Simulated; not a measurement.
Band table of InSb (rocksalt type)

```xyz
2
Lattice="0.0000 2.9180 2.9180 2.9180 0.0000 2.9180 2.9180 2.9180 0.0000" Properties=species:S:1:pos:R:3 pbc="T T T"
In    0.0000    0.0000    0.0000
Sb    2.9180    2.9180    2.9180
```

The cell comes from a relaxation on PAW files under the same functional, begun from a prototype that needn't be the stable phase.

Level of theory: DFT with r²SCAN, scalar-relativistic, in the program; a Γ-centred 12×12×12 k mesh, Fermi–Dirac smearing of 0.05 eV, no spin polarisation. LAPW: all electrons, basis error target 1 meV/atom.

This run: volume at 0.88 of the series' base cell.

Spin–orbit coupling is left out, which matters for the heavy atoms.

Path points, in fractions of the reciprocal vectors: Γ (0.000, 0.000, 0.000), X (0.500, 0.000, 0.500), U (0.625, 0.250, 0.625), K (0.375, 0.375, 0.750), L (0.500, 0.500, 0.500), W (0.500, 0.250, 0.750). The distance column jumps between branches of the path. Levels in eV from the Fermi level; bands 14 to 25, counted from the lowest band of the run. The gap is zero, the pressure 9.59 GPa.

```
# k(1/Å) point b14 b15 b16 b17 b18 b19 b20 b21 b22 b23 b24 b25
0.000 Γ -15.24 -15.24 -15.21 -15.21 -15.21 -12.49 -0.14 -0.14 -0.14 1.23 6.73 6.73
0.135 - -15.25 -15.24 -15.21 -15.21 -15.21 -12.42 -0.79 -0.28 -0.28 2.04 5.98 6.22
0.269 - -15.27 -15.24 -15.21 -15.20 -15.20 -12.21 -1.69 -0.66 -0.66 3.18 4.42 5.49
0.404 - -15.31 -15.23 -15.22 -15.19 -15.19 -11.86 -2.47 -1.15 -1.15 2.03 4.83 5.34
0.538 - -15.36 -15.23 -15.22 -15.18 -15.18 -11.36 -3.15 -1.65 -1.65 0.31 4.30 7.09
0.673 - -15.42 -15.23 -15.22 -15.16 -15.16 -10.72 -3.75 -2.09 -2.09 -1.22 3.88 8.43
0.807 - -15.46 -15.24 -15.22 -15.15 -15.15 -10.00 -4.41 -2.44 -2.44 -2.36 3.58 9.12
0.942 - -15.49 -15.24 -15.21 -15.14 -15.14 -9.32 -5.14 -2.97 -2.65 -2.65 3.40 9.71
1.077 X -15.51 -15.24 -15.21 -15.13 -15.13 -9.00 -5.50 -3.14 -2.72 -2.72 3.34 9.96
1.124 - -15.51 -15.24 -15.21 -15.14 -15.13 -8.99 -5.49 -3.39 -2.71 -2.48 3.38 9.87
1.172 - -15.50 -15.24 -15.21 -15.14 -15.14 -8.99 -5.46 -3.78 -2.68 -2.12 3.49 9.61
1.219 - -15.50 -15.24 -15.22 -15.14 -15.14 -8.98 -5.42 -4.18 -2.62 -1.75 3.67 9.26
1.267 - -15.49 -15.23 -15.22 -15.14 -15.14 -8.97 -5.35 -4.57 -2.53 -1.41 3.93 8.84
1.315 - -15.48 -15.23 -15.23 -15.15 -15.14 -8.96 -5.27 -4.94 -2.43 -1.09 4.25 8.40
1.362 - -15.47 -15.24 -15.23 -15.15 -15.14 -8.95 -5.29 -5.17 -2.30 -0.79 4.64 7.94
1.410 - -15.46 -15.25 -15.22 -15.15 -15.14 -8.97 -5.59 -5.05 -2.14 -0.51 5.07 7.48
1.457 U -15.44 -15.26 -15.22 -15.16 -15.15 -9.00 -5.85 -4.91 -1.97 -0.24 5.54 7.01
2.117 K -15.44 -15.26 -15.22 -15.16 -15.15 -9.00 -5.85 -4.91 -1.97 -0.24 5.54 7.01
2.259 - -15.40 -15.28 -15.20 -15.18 -15.15 -9.31 -6.25 -4.41 -1.34 0.51 5.69 6.59
2.402 - -15.36 -15.30 -15.19 -15.19 -15.16 -9.92 -6.06 -3.78 -0.58 1.28 4.51 6.08
2.545 - -15.32 -15.31 -15.20 -15.18 -15.17 -10.62 -5.46 -3.04 0.20 2.12 3.62 5.34
2.688 - -15.30 -15.29 -15.21 -15.18 -15.18 -11.27 -4.60 -2.25 0.69 3.08 3.32 4.62
2.830 - -15.28 -15.26 -15.21 -15.19 -15.19 -11.80 -3.53 -1.46 0.58 3.89 3.94 4.15
2.973 - -15.26 -15.25 -15.21 -15.20 -15.20 -12.18 -2.31 -0.78 0.23 3.05 5.07 5.28
3.116 - -15.25 -15.24 -15.21 -15.21 -15.21 -12.42 -1.02 -0.30 -0.04 2.03 6.25 6.32
3.259 Γ -15.24 -15.24 -15.21 -15.21 -15.21 -12.49 -0.14 -0.14 -0.14 1.23 6.73 6.73
3.375 - -15.24 -15.24 -15.21 -15.21 -15.21 -12.44 -0.84 -0.13 -0.13 1.81 6.32 6.57
3.492 - -15.25 -15.25 -15.21 -15.20 -15.20 -12.29 -1.98 -0.11 -0.11 2.57 5.87 5.89
3.608 - -15.26 -15.26 -15.21 -15.20 -15.20 -12.03 -3.18 -0.06 -0.06 3.01 5.10 5.10
3.725 - -15.28 -15.28 -15.21 -15.19 -15.19 -11.68 -4.34 0.01 0.01 3.11 4.35 4.35
3.841 - -15.29 -15.29 -15.22 -15.18 -15.18 -11.25 -5.43 0.11 0.11 3.05 3.69 3.69
3.958 - -15.31 -15.31 -15.22 -15.17 -15.17 -10.76 -6.39 0.24 0.24 2.95 3.16 3.16
4.074 - -15.31 -15.31 -15.22 -15.16 -15.16 -10.31 -7.13 0.35 0.35 2.79 2.79 2.87
4.191 L -15.32 -15.32 -15.22 -15.16 -15.16 -10.10 -7.44 0.40 0.40 2.66 2.66 2.85
4.286 - -15.32 -15.31 -15.22 -15.16 -15.16 -10.07 -7.40 -0.04 0.20 2.44 2.75 3.29
4.381 - -15.33 -15.31 -15.21 -15.17 -15.16 -9.96 -7.30 -0.88 -0.36 2.22 2.86 4.30
4.476 - -15.35 -15.30 -15.21 -15.17 -15.16 -9.79 -7.11 -1.76 -1.12 2.18 3.02 5.47
4.572 - -15.38 -15.29 -15.20 -15.18 -15.15 -9.57 -6.86 -2.58 -1.94 2.24 3.23 6.61
4.667 - -15.40 -15.28 -15.20 -15.19 -15.15 -9.33 -6.54 -3.30 -2.73 2.36 3.48 7.36
4.762 - -15.42 -15.28 -15.20 -15.19 -15.14 -9.09 -6.15 -3.87 -3.47 2.49 3.73 7.28
4.857 - -15.43 -15.27 -15.19 -15.19 -15.14 -8.91 -5.75 -4.26 -4.09 2.59 3.94 6.98
4.952 W -15.43 -15.27 -15.19 -15.19 -15.13 -8.85 -5.52 -4.39 -4.39 2.63 4.02 6.87
5.020 - -15.44 -15.27 -15.20 -15.18 -15.13 -8.85 -5.48 -4.64 -4.13 2.18 4.50 6.17
5.087 - -15.45 -15.26 -15.21 -15.17 -15.13 -8.87 -5.34 -4.85 -3.86 1.40 5.35 5.52
5.154 - -15.46 -15.25 -15.22 -15.16 -15.13 -8.90 -5.12 -5.05 -3.59 0.60 4.93 6.28
5.221 - -15.47 -15.24 -15.23 -15.15 -15.13 -8.93 -5.21 -4.82 -3.33 -0.18 4.41 7.23
5.289 - -15.49 -15.23 -15.23 -15.15 -15.13 -8.96 -5.33 -4.45 -3.09 -0.93 3.96 8.16
5.356 - -15.50 -15.24 -15.22 -15.14 -15.13 -8.98 -5.43 -4.01 -2.90 -1.64 3.63 9.01
5.423 - -15.50 -15.24 -15.21 -15.14 -15.13 -8.99 -5.48 -3.53 -2.77 -2.28 3.41 9.68
5.491 X -15.51 -15.24 -15.21 -15.13 -15.13 -9.00 -5.50 -3.14 -2.72 -2.72 3.34 9.96
```

The run behind this (2 atoms in its input) needed 35 s of wall time on one thread of Arm Neoverse V1, with a peak memory of 0.54 GiB. Launch command: `dft run input.yaml --threads 1 --pin off --max-ram 2048MiB --backend cpu --events-out ev --progress --plain --runs-dir out`. The host was shared, so the time is rough. The program was a development build.
